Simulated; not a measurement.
**ZnSnN2: the cell at several levels of theory**

Aim: relax an ordered 8-atom cell of ZnSnN2 on the wurtzite lattice (Pmn2_1) with PBE and r2SCAN and see how far the functionals disagree on the cell. This is a trial cell built on a prototype, not taken from a measured structure, and it needn't be the compound's ground state.

Program: an electronic-structure code. PAW datasets, plane waves, zero pressure. Values at 0 K without nuclear motion; spin polarisation is off, and the phase may be a hypothetical one.

**1. The system as given**

This is the cell as the run starts from it, not yet at rest; its lengths are not the crystal's.

It is orthorhombic, Pmn2_1 (No. 31); conventional cell a = 3.109 Å, b = 5.385 Å, c = 5.077 Å, 10.62 Å³ an atom. Zn has 4 N at 1.90 Å; Sn has 4 N at 1.90 Å; N has 3 Zn at 1.90 Å and 1 Sn at 1.90 Å; N has 3 Sn at 1.90 Å and 1 Zn at 1.90 Å.

Structure file:

Space group Pmn2_1 (No. 31). a = 3.109 Å, b = 5.385 Å, c = 5.077 Å, α = 90.00°, β = 90.00°, γ = 90.00°
```json
{"atom": "Zn", "site": "2a", "symmetry": "m..", "x": "0.0000", "y": "0.0833", "z": "0.0000"}
{"atom": "Sn", "site": "2a", "symmetry": "m..", "x": "0.5000", "y": "0.5833", "z": "0.0000"}
{"atom": "N", "site": "2a", "symmetry": "m..", "x": "0.0000", "y": "0.0833", "z": "0.6250"}
{"atom": "N", "site": "2a", "symmetry": "m..", "x": "0.5000", "y": "0.5833", "z": "0.6250"}
```

**2. Relaxation with PBE**

input.yaml

```yaml
crystal:
  lattice:
    - [3.1089740312, 0.0, 0.0]
    - [0.0, 5.3849009814, 0.0]
    - [0.0, 0.0, 5.0769545929]
  atoms:
    - { symbol: Zn, position: [0.0, 0.0833333333, 0.0] }
    - { symbol: Sn, position: [0.5, 0.5833333333, 0.0] }
    - { symbol: Zn, position: [0.5, 0.9166666667, 0.5] }
    - { symbol: Sn, position: [0.0, 0.4166666667, 0.5] }
    - { symbol: "N", position: [0.0, 0.0833333333, 0.625] }
    - { symbol: "N", position: [0.5, 0.5833333333, 0.625] }
    - { symbol: "N", position: [0.5, 0.9166666667, 0.125] }
    - { symbol: "N", position: [0.0, 0.4166666667, 0.125] }
kpoints:
  mp_grid: { grid: [8, 4, 4] }
hamiltonian:
  xc: pbe
scf:
  occupations: { method: fermi_dirac, width: 0.02 }
relax:
  f_tol: 0.005
  cell: {}
output:
  write_density: true
  write_potential: true
  elf: true
  volumetric_format: npy
```

The run is started by

```sh
$ dft run input.yaml --threads 2 --pin off --max-ram 20275MiB --backend cpu --events-out ev --progress --plain --runs-dir out
```

Standard output:

```text
Engine: dft, x86_64-unknown-linux-gnu
Pseudopotentials: kind: paw
Pseudopotential: Zn, paw, valence charge 12, recommended cutoff 420 eV (normal), Zn.paw
Pseudopotential: Sn, paw, valence charge 14, recommended cutoff 420 eV (normal), Sn.paw
Pseudopotential: N, paw, valence charge 5, recommended cutoff 420 eV (normal), N.paw
Functional definition: PBE
  parameter kappa = 0.804
  parameter beta = 0.06672455060314922
  exchange = pbe_x(kappa = kappa, mu = beta*pi^2/3)
  correlation = pbe_c(beta = beta)
Crystal: 8 atoms, lattice volume = 84.996 Å³
Basis set: ecut = 420 eV, 1671 PW (Γ), exchange–correlation on 48×72×72 points (8 copies of the dense FFT grid, shifted against one another)
Bands: 44, of which v1, the nominal top of the filled ones, is band 36 counted from 1 (35 counted from 0)
Symmetry: 4 space group operations
Space group: Pmn21 (ITA 31), of the structure as read, at distance tolerance 4.4e-5 Å
k-points: 45 of 128 (time reversal used)
Non-local potential: Zn, projectors of the file, l = 0: 2, l = 1: 2, l = 2: 3, l = 3: 1
Non-local potential: Sn, projectors of the file, l = 0: 2, l = 1: 2, l = 2: 2, l = 3: 2
Non-local potential: N, projectors of the file, l = 0: 2, l = 1: 2, l = 2: 1
PAW form: soft (Blöchl's): semilocal exchange-correlation on the pseudo side does not see the compensation charge
PAW one-centre angular grid: Zn, 590 points (default); XC on 64 Gauss nodes
PAW one-centre angular grid: Sn, 590 points (default); XC on 64 Gauss nodes
PAW one-centre angular grid: N, 110 points (default); XC on 64 Gauss nodes
Initial density: superposition of atomic densities (neutral atoms: chi_scale 0, normalization atom), corrected by the library's trained network
Initial wavefunctions: pseudopotential atomic-orbital guess
Functional: x = pbe(κ = 0.804, μ = 0.2195149727645171), c = pbe(β = 0.06672455060314922)
SCF iter   1: F=—  HF=-20216.122871 eV  |F-HF|=—  |Δ(HF+E_count)|=         —  Δρ=3.29e-3  dr2=7.16e-3  ethr=1.77e-3  ⟨swp⟩=7.3  Hψ=9818  notcnv=0  defer=3
preconditioner: auto → Resta (q_TF=auto, 2.654 Å⁻¹)  ε∞=5.2  [insulator: Δε(μ)=0.049 eV  Ē_g=16.681 eV  σ=0.020 eV  W_gap=0.52  n_scr=34 (ndim 8)  ℏωp=34.2 eV  f_vac=0.000  D(μ)=0.39/eV (n_scr^D=0)  ε∞_Penn≈5.2]
SCF iter   2: F=—  HF=-20216.124431 eV  |F-HF|=—  |Δ(HF+E_count)|=   1.56e-3  Δρ=1.68e-3  dr2=1.32e-3  ethr=9.95e-6  ⟨swp⟩=2.2  Hψ=4033  notcnv=0  defer=122
SCF iter   3: F=—  HF=-20216.124795 eV  |F-HF|=—  |Δ(HF+E_count)|=   3.64e-4  Δρ=9.14e-4  dr2=4.72e-4  ethr=1.83e-6  ⟨swp⟩=2.0  Hψ=2890  notcnv=0  defer=122
SCF iter   4: F=—  HF=-20216.124893 eV  |F-HF|=—  |Δ(HF+E_count)|=   9.85e-5  Δρ=3.56e-4  dr2=7.78e-5  ethr=6.56e-7  ⟨swp⟩=2.0  Hψ=2848  notcnv=0  defer=122
SCF iter   5: F=—  HF=-20216.124876 eV  |F-HF|=—  |Δ(HF+E_count)|=   1.72e-5  Δρ=1.11e-4  dr2=8.22e-6  ethr=1.08e-7  ⟨swp⟩=2.0  Hψ=2792  notcnv=0  defer=122
SCF iter   6: F=—  HF=-20216.124881 eV  |F-HF|=—  |Δ(HF+E_count)|=   5.46e-6  Δρ=3.03e-5  dr2=5.89e-7  ethr=1.14e-8  ⟨swp⟩=2.0  Hψ=3392  notcnv=0  defer=122
SCF iter   7: F=—  HF=-20216.124882 eV  |F-HF|=—  |Δ(HF+E_count)|=   2.39e-7  Δρ=1.48e-5  dr2=1.79e-7  ethr=1.39e-10  ⟨swp⟩=10.5  Hψ=14892  notcnv=0
SCF iter   8: F=-20216.124882 eV  HF=-20216.124882 eV  |F-HF|=4.45e-9  |Δ(HF+E_count)|=   3.50e-8  Δρ=3.87e-6  dr2=1.09e-8  ethr=1.39e-10  ⟨swp⟩=10.0  Hψ=13725  notcnv=0
SCF 1 converged in 8 iterations: F = -20216.124882 eV  dr2 = 1.09e-8
relax step   1: F+E_penalty+E_count = -20216.12488155 eV  Δ(F+E_penalty+E_count) = +0.000e0 eV  max|allowed force component| = 2.727e0 eV/Å  Δτ_max = 0.0000 Å  P = +71.369 GPa  Ω = 84.996 Å³  (8 SCF iters, dr2 threshold 1.00e-7 eV, accepted)
[... from here on, the SCF cycles and remarks between the steps are left out ...]
relax step   2: F+E_penalty+E_count = -20219.98599497 eV  Δ(F+E_penalty+E_count) = -3.861e0 eV  max|allowed force component| = 1.173e0 eV/Å  Δτ_max = 0.0559 Å  P = +25.904 GPa  Ω = 97.003 Å³  energy of the carried Pulay correction = -5.044e-2 eV  (9 SCF iters, dr2 threshold 8.00e-7 eV, accepted)
relax step   3: F+E_penalty+E_count = -20220.92129866 eV  Δ(F+E_penalty+E_count) = -9.353e-1 eV  max|allowed force component| = 3.308e-1 eV/Å  Δτ_max = 0.0689 Å  P = +6.746 GPa  Ω = 105.751 Å³  energy of the carried Pulay correction = -8.322e-2 eV  (10 SCF iters, dr2 threshold 8.00e-7 eV, accepted)
relax step   4: F+E_penalty+E_count = -20221.01428534 eV  Δ(F+E_penalty+E_count) = -9.299e-2 eV  max|allowed force component| = 2.234e-1 eV/Å  Δτ_max = 0.0223 Å  P = +1.039 GPa  Ω = 109.359 Å³  energy of the carried Pulay correction = -9.590e-2 eV  (9 SCF iters, dr2 threshold 8.00e-7 eV, accepted)
relax step   5: F+E_penalty+E_count = -20221.02182818 eV  Δ(F+E_penalty+E_count) = -7.543e-3 eV  max|allowed force component| = 1.062e-1 eV/Å  Δτ_max = 0.0385 Å  P = +0.916 GPa  Ω = 109.588 Å³  energy of the carried Pulay correction = -9.668e-2 eV  (7 SCF iters, dr2 threshold 8.00e-7 eV, accepted)
relax step   6: F+E_penalty+E_count = -20221.02552776 eV  Δ(F+E_penalty+E_count) = -3.700e-3 eV  max|allowed force component| = 5.469e-2 eV/Å  Δτ_max = 0.0126 Å  P = +0.026 GPa  Ω = 110.316 Å³  energy of the carried Pulay correction = -9.918e-2 eV  (6 SCF iters, dr2 threshold 8.00e-7 eV, accepted)
relax step   7: F+E_penalty+E_count = -20221.02553829 eV  Δ(F+E_penalty+E_count) = -1.054e-5 eV  max|allowed force component| = 2.248e-2 eV/Å  Δτ_max = 0.0096 Å  P = -0.041 GPa  Ω = 110.414 Å³  energy of the carried Pulay correction = -9.952e-2 eV  (7 SCF iters, dr2 threshold 1.87e-7 eV, accepted)
relax step   8: F+E_penalty+E_count = -20221.02604437 eV  Δ(F+E_penalty+E_count) = -5.061e-4 eV  max|allowed force component| = 5.314e-3 eV/Å  Δτ_max = 0.0040 Å  P = +0.001 GPa  Ω = 110.381 Å³  energy of the carried Pulay correction = -9.940e-2 eV  (6 SCF iters, dr2 threshold 2.23e-7 eV, accepted)
relax step   9: F+E_penalty+E_count = -20221.02604551 eV  Δ(F+E_penalty+E_count) = -1.139e-6 eV  max|allowed force component| = 2.511e-3 eV/Å  Δτ_max = 0.0003 Å  P = -0.002 GPa  Ω = 110.381 Å³  energy of the carried Pulay correction = -9.940e-2 eV  (6 SCF iters, dr2 threshold 1.77e-9 eV, accepted)
relax step  10: F+E_penalty+E_count = -20221.28102975 eV  Δ(F+E_penalty+E_count) = -2.550e-1 eV  max|allowed force component| = 2.962e-2 eV/Å  Δτ_max = 0.0000 Å  P = +2.359 GPa  Ω = 110.381 Å³  stress off target by 2.53e0 GPa  SCF on the basis re-selected at this cell (its energy is not comparable with the rows above)  (10 SCF iters)
relax step  11: F+E_penalty+E_count = -20221.28854709 eV  Δ(F+E_penalty+E_count) = -7.517e-3 eV  max|allowed force component| = 5.912e-2 eV/Å  Δτ_max = 0.0110 Å  P = -0.138 GPa  Ω = 112.514 Å³  energy of the carried Pulay correction = -6.531e-3 eV  (8 SCF iters, dr2 threshold 8.00e-7 eV, accepted)
relax step  12: F+E_penalty+E_count = -20221.28984781 eV  Δ(F+E_penalty+E_count) = -1.301e-3 eV  max|allowed force component| = 1.042e-2 eV/Å  Δτ_max = 0.0081 Å  P = +0.010 GPa  Ω = 112.420 Å³  energy of the carried Pulay correction = -6.216e-3 eV  (7 SCF iters, dr2 threshold 2.87e-7 eV, accepted)
relax step  13: F+E_penalty+E_count = -20221.28983790 eV  Δ(F+E_penalty+E_count) = +9.911e-6 eV  max|allowed force component| = 1.355e-3 eV/Å  Δτ_max = 0.0031 Å  P = -0.001 GPa  Ω = 112.450 Å³  energy of the carried Pulay correction = -6.303e-3 eV  (7 SCF iters, dr2 threshold 6.79e-9 eV, accepted)
relax step  14: F+E_penalty+E_count = -20221.29611700 eV  Δ(F+E_penalty+E_count) = -6.279e-3 eV  max|allowed force component| = 1.342e-3 eV/Å  Δτ_max = 0.0000 Å  P = +0.004 GPa  Ω = 112.450 Å³  stress off target by 1.40e-2 GPa  SCF on the basis re-selected at this cell (its energy is not comparable with the rows above)  (8 SCF iters)
basis re-selected at this cell: Δ(F+E_penalty+E_count) = -6.279e-3 eV, ΔP = +0.005 GPa vs the last step (what re-selecting the basis moved, of the pressure what is left beyond the Pulay correction that the steps carried, after the strain that the cell walked since its last selection, with what the two solves' SCF thresholds leave and, on support functions, any second-order correction that the steps lacked; it is no measure of the basis error at this ecutwfc). This SCF's stress stands 1.40e-2 GPa from its target on what of the cell is left free (relax.cell.stress_tol is 5.00e-2 GPa) and its largest allowed force component is 1.34e-3 eV/Å (relax.f_tol is 5.00e-3 eV/Å): within both
SCF converged after 8 iterations
Free energy (F): -20221.296117 eV
Harris-Foulkes:  -20221.296117 eV  (|F-HF|=2.18e-11)
Internal energy: -20221.295544 eV  (E = F + TS)
E sigma→0 (E₀):  -20221.295831 eV
Entropy (-TS):   -0.000573 eV (-0.072 meV/atom)
Fermi energy:    9.867815 eV
--- Per-component energies (eV) ---
  E_band       = -40.774797
  E_kinetic    = 1150.793019
  E_local      = -5792.771862  (includes V_loc(G=0)·N_el)
  E_nonlocal   = 1353.157054
  E_hartree    = 2722.503753
  E_xc         = -1273.978527
  E_vxc        = -595.038308  (∫ρ·V_xc dr)
  E_paw        = -12450.771000  (= ΣΔE_a)
  E_vpaw       = -1601.921660  (= ΣTr[D̂ρ^β])
  E_aug_tail   = -0.000373  (compensation charges beyond the density's cutoff)
  E_ewald      = -5930.227607
  E_smearing   = -0.000573  (= −TS)
  E_closure    = 0.000000  (closes the sum)
  Σ components = -20221.296117   (vs F -20221.296117, Δ=0.00e0)
--- Forces (eV/Å), atoms counted from 1 ---
  atom   1  Zn     0.00000000    -0.00099877     0.00134174
  atom   2  Sn     0.00000000    -0.00094738    -0.00110925
  atom   3  Zn     0.00000000     0.00099877     0.00134174
  atom   4  Sn     0.00000000     0.00094738    -0.00110925
  atom   5  N     -0.00000000    -0.00041956    -0.00085494
  atom   6  N      0.00000000     0.00020579     0.00062199
  atom   7  N      0.00000000     0.00041956    -0.00085494
  atom   8  N      0.00000000    -0.00020579     0.00062199
  max |Σ_I F_I| component: 9.22e-7 eV/Å
--- Stress (GPa, compression-positive) ---
        0.007329       0.000000       0.000000
        0.000000       0.013967       0.000000
        0.000000       0.000000      -0.009815
  P = ⅓ Tr σ = 0.0038 GPa (0.038 kbar)
--- Band table (eV; the first three rows and the last of 45) ---
  k-point 0: bands = ["-12.1790", "-12.0325", "-11.9923", "-11.9700", "-11.9700", "-11.8973", "-11.8639", "-11.8147", "-11.8078", "-11.7876", "-6.5193", "-4.5139", "-4.0148", "-3.6581", "1.5571", "3.4134", "3.5114", "3.7971", "3.8395", "4.0706", "4.0932", "4.1304", "4.3257", "4.3784", "4.5650", "4.8382", "4.9481", "5.8600", "5.9628", "6.6779", "7.3616", "8.3417", "8.7136", "9.0095", "9.1239", "9.5619", "9.8734", "11.2289", "13.3912", "13.8734", "14.0842", "15.5752", "16.5333", "16.8244"]
[... 3 lines left out ...]
--- Relaxed structure (12 steps of the walk, 12 accepted, 2 SCFs on fresh bases) ---
  F+E_penalty+E_count = -20221.29611700 eV   max|allowed force component| = 1.342e-3 eV/Å   (the final SCF, on the basis selected at the relaxed cell)
  cell:  # Å, volume = 112.4497 Å³
    - [3.427531995160851, 0.0, 0.0]
    - [0.0, 5.9162404301546045, 0.0]
    - [0.0, 0.0, 5.545374059554477]
  atoms:
    - { symbol: Zn, position: [-2.903786433632778e-36, 0.0706899774129753, -0.00783582022945847] }
    - { symbol: Sn, position: [0.5, 0.6062825545624583, 0.009100973175802916] }
    - { symbol: Zn, position: [0.5, 0.9293100225870248, 0.4921641797705415] }
    - { symbol: Sn, position: [4.83964405605463e-36, 0.39371744543754184, 0.5091009731758029] }
    - { symbol: N, position: [-2.903786433632778e-36, 0.06934010321405955, 0.624666719235554] }
    - { symbol: N, position: [0.5, 0.5799744734613339, 0.6240681278181016] }
    - { symbol: N, position: [0.5, 0.9306598967859404, 0.1246667192355539] }
    - { symbol: N, position: [9.67928811210926e-37, 0.4200255265386661, 0.12406812781810166] }
```

Run time: 93 s. Hardware: 2 threads of AMD EPYC 7R13 (Zen 3), shared host; peak memory 0.71 GiB.

The steps:

```csv
step,energy change (meV/atom),largest force (eV/Å),pressure (GPa),volume (Å³/atom)
1,0.0,2.7266,71.37,10.624
2,-482.6,1.1729,25.90,12.125
3,-599.6,0.3308,6.75,13.219
4,-611.2,0.2234,1.04,13.670
5,-612.1,0.1062,0.92,13.698
6,-612.6,0.0547,0.03,13.790
7,-612.6,0.0225,-0.04,13.802
8,-612.6,0.0053,0.00,13.798
9,-612.6,0.0025,0.00,13.798
10,-644.5,0.0296,2.36,13.798
11,-645.5,0.0591,-0.14,14.064
12,-645.6,0.0104,0.01,14.053
13,-645.6,0.0014,0.00,14.056
14,-646.4,0.0013,0.00,14.056
```

Steps 10, 14 solve the same cell on a plane-wave basis chosen anew, so the energy can jump there without a move.

The table lists every geometry solved, with passes on a fresh basis, whose energies don't compare exactly with the rows above.

|  | before | after | change |
| --- | --- | --- | --- |
| a (Å) | 3.109 | 3.428 | +10.25 % |
| b (Å) | 5.385 | 5.916 | +9.87 % |
| c (Å) | 5.077 | 5.545 | +9.23 % |
| volume (Å³/atom) | 10.624 | 14.056 | +32.30 % |
| shortest distance (Å) | 1.904 | 2.023 | +6.27 % |
| space group | Pmn2_1 | Pmn2_1 | same |

Density in a lattice plane of the grid's cell (edges 5.92 and 5.55 Å, at 0.000 of the third edge), which holds Zn and Sn and N.

Values in e/Å³, 12 rows by 12 columns:
```
 2.33  8.03  1.11  0.21  0.16  0.19  0.17  0.11  0.07  0.05  0.08  0.31
 0.46  0.67  0.35  0.13  0.08  0.07  0.07  0.06  0.04  0.03  0.05  0.15
 0.75  1.20  0.57  0.21  0.14  0.13  0.10  0.06  0.04  0.03  0.05  0.20
 2.24  3.43  1.46  0.49  0.67  0.87  0.35  0.12  0.05  0.03  0.07  0.41
 2.36  3.26  1.54  0.91  4.40  6.90  1.55  0.23  0.06  0.04  0.08  0.44
 0.72  1.03  0.65  1.14  9.01 14.65  2.87  0.29  0.06  0.04  0.07  0.24
 0.17  0.21  0.21  0.53  3.06  4.71  1.17  0.19  0.05  0.03  0.04  0.09
 0.06  0.06  0.08  0.19  0.54  0.74  0.40  0.13  0.04  0.02  0.03  0.04
 0.07  0.07  0.08  0.19  0.66  1.21  0.70  0.20  0.05  0.03  0.03  0.05
 0.25  0.34  0.21  0.37  1.79  3.37  1.96  0.38  0.09  0.04  0.06  0.11
 1.54  4.38  0.85  0.46  1.90  3.43  2.00  0.42  0.11  0.06  0.09  0.27
 7.55 38.61  2.51  0.37  0.60  1.04  0.66  0.25  0.10  0.07  0.10  0.47
```
Columns run along the first of these edges and rows up along the second, over one cell in 12 and 12 even steps from the bottom left corner. Atoms in the plane (fractional): Zn at (0.07, 0.99), Sn at (0.39, 0.51), N at (0.07, 0.62), N at (0.42, 0.12).

ELF in the same plane.

Ten even steps from ' ' (0.00) to '@' (0.87):
```
          ....--++****++++--::....      ..::::..
..    ..............::........          ....::::
::::::::::::....                          ....::
**######**==--::........                  ..--++
@@@@@@@@%%##++--::::::::....              ::++%%
%%++==##%%##++----------::::..          ..==##%%
##::..==%%##==::......::--::....        ..==##@@
@@##**##%%**--..        ::::::..        ..==##@@
@@@@%%%%##==::..        ..--::..        ..--++##
********++--::::        ::--::..          ..::==
::::::::::::::::::....::--::::..            ....
          ..::::::----------::..                
          ..::==**########++--::                
..........::==##@@@@@@@@@@##++--..              
..::::....::**@@@@**--++%%%%**--..          ....
..........::++@@@@++..--%%%%##==..        ......
        ....--%%@@%%**##%%%%**--....    ........
          ..::**@@@@@@%%%%**==::....  ......::..
```
Columns run along the first of these edges and rows up along the second, over one cell in 24 and 18 even steps from the bottom left corner. Atoms in the plane (fractional): Zn at (0.07, 0.99), Sn at (0.39, 0.51), N at (0.07, 0.62), N at (0.42, 0.12).

Both are smooth fields of the valence electrons: close to the nuclei they are not physical.

Maxima of ELF outside the ion cores: 0.87 on the N–Zn line, 0.7 Å from N; 0.83 in the shell around N, 0.7 Å from N.

(Continued in part 2 of 2.)
